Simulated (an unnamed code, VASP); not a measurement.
**Two plane-wave programs on Cr**

File INCAR:

```
SYSTEM = Cr
ALGO = Normal ; EDIFF = 1E-6
ENCUT = 520 ; GGA = RP
ISIF = 2 ; ISMEAR = -1
LASPH = .TRUE. ; LCHARG = .FALSE.
LREAL = .FALSE. ; LWAVE = .FALSE.
NBANDS = 25 ; NELM = 60
PREC = Accurate ; SIGMA = 0.1
```

KPOINTS

```
k-points
0
G
  10 10 15
  0 0 0
```

File POSCAR:

```
Cr
1.0
    4.4261728108      0.0000000000      0.0000000000
   -2.2130864054      3.8331780957      0.0000000000
    0.0000000000      0.0000000000      2.3982826384
Cr
3
Direct
    1.0000000000      0.0000000000      0.0000000000
    0.3333333333      0.6666666667      0.5000000000
    0.6666666667      0.3333333333      0.5000000000
```

Input for the unnamed code:

```yaml
crystal:
  lattice:
    - [4.4261728108, 0.0, 0.0]
    - [-2.2130864054, 3.8331780957, 0.0]
    - [0.0, 0.0, 2.3982826384]
  atoms:
    - { symbol: Cr, position: [1.0, 0.0, 0.0] }
    - { symbol: Cr, position: [0.3333333333, 0.6666666667, 0.5] }
    - { symbol: Cr, position: [0.6666666667, 0.3333333333, 0.5] }
hamiltonian:
  xc: rpbe
  pseudopotentials:
    kind: paw
    paw:
      Cr: "pseudopotentials/Cr.paw"
basis:
  ecutwfc: 420
  fft_grid_basis: typed
kpoints:
  mp_grid: { grid: [10, 10, 15], shift: [0, 0, 0] }
magnetization:
  spin_polarized: false
scf:
  occupations: { method: fermi_dirac, width: 0.1 }
  lower_state_search: "off"
output:
  stress: true
```

Alike in both runs: task single point; functional RPBE; k mesh 10 × 10 × 15; occupations fermi-dirac, width 0.1 eV; no spin polarisation.

|  | VASP | unnamed code |
| --- | --- | --- |
| version | VASP 6.6.1 | unnamed code |
| potentials or method | VASP PAW PBE potentials, release 64 (Cr_pv) | plane waves (420 eV) with PAW, scalar-relativistic |
| plane-wave cutoff (eV) | 520 | 420 |
| valence electrons in the cell | 36 | 42 |

|  | VASP | unnamed code | unnamed code less VASP |
| --- | --- | --- | --- |
| pressure (GPa) | -19.8 | -19.6 | +0.14 |
| largest component of the traceless stress (GPa) | 0.72 | 0.59 | -0.134 |

The two sets of potentials don't hold the same shells in valence.

Caveats: so large a pressure means that the cell lies far from this level's equilibrium, or that cutoff or potentials fall short (VASP); the potentials were made for another functional, which shifts forces and pressure (VASP); the run has no spin polarisation. Spin polarisation is off, so any magnetic state and its effect on volume and gap are missing.

How long it took:

- unnamed code: 1.5 s of wall time on 2 threads of an Intel Xeon 6975P-C (Granite Rapids).

Each run was timed once on a host shared with other jobs, which can slow it. A run may also have computed things that aren't shown. The unnamed code was a development build. These times show the scale of the cost.
